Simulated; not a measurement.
Method: DFT PBE, scalar-relativistic, plane waves, PAW, and for the lanthanide a 4f-in-core norm-conserving potential. All cells share a 690 eV cutoff and Γ-centred k meshes spaced about 0.3 Å⁻¹ or finer (0.25 for metals, 2π included). No spin polarisation.

A search over trial structures of TmHOs gave this relaxed cell.

```xyz
3
Lattice="3.4088 0.0000 0.0000 0.0000 3.4088 0.0000 0.0000 0.0000 3.5512" Properties=species:S:1:pos:R:3 pbc="T T T"
Tm    1.7044    1.7044    1.7756
H     0.0000    0.0000    1.7756
Os    0.0000    0.0000    0.0000
```

Problem. Is it a true minimum?

Solution. As far as tested, yes. The phonons on a 2×2×2 q mesh of the computed 3-atom cell show no imaginary mode. (Phonon run: 10×10×10 k mesh, Gaussian smearing of 0.10 eV.) After random moves of the atoms it relaxes back. The optical modes at Γ run from 104 to 1696 cm⁻¹, and the highest mode on the mesh lies at 1977 cm⁻¹. Tm is surrounded by 4 H at 2.41 Å, 8 Os at 2.99 Å and 6 Tm at 3.41–3.55 Å; H has 2 Os at 1.78 Å and 4 Tm at 2.41 Å; Os has 2 H at 1.78 Å and 8 Tm at 2.99 Å.

These runs have no spin–orbit coupling, which can matter for Os. Phonons of metals hang on the k mesh and the smearing.

The lanthanide is trivalent by construction, without f bands, f moments or other valences.

Wall times, where recorded: PBE cell relaxation (3 atoms), 2.2 min on one thread; PBE phonon run, 13 min on 3 threads. They ran on Intel Xeon at 2.5 GHz (Skylake/Cascade Lake). The times give a sense of scale, and aren't a controlled comparison. The hosts were shared, and the program was a development build.
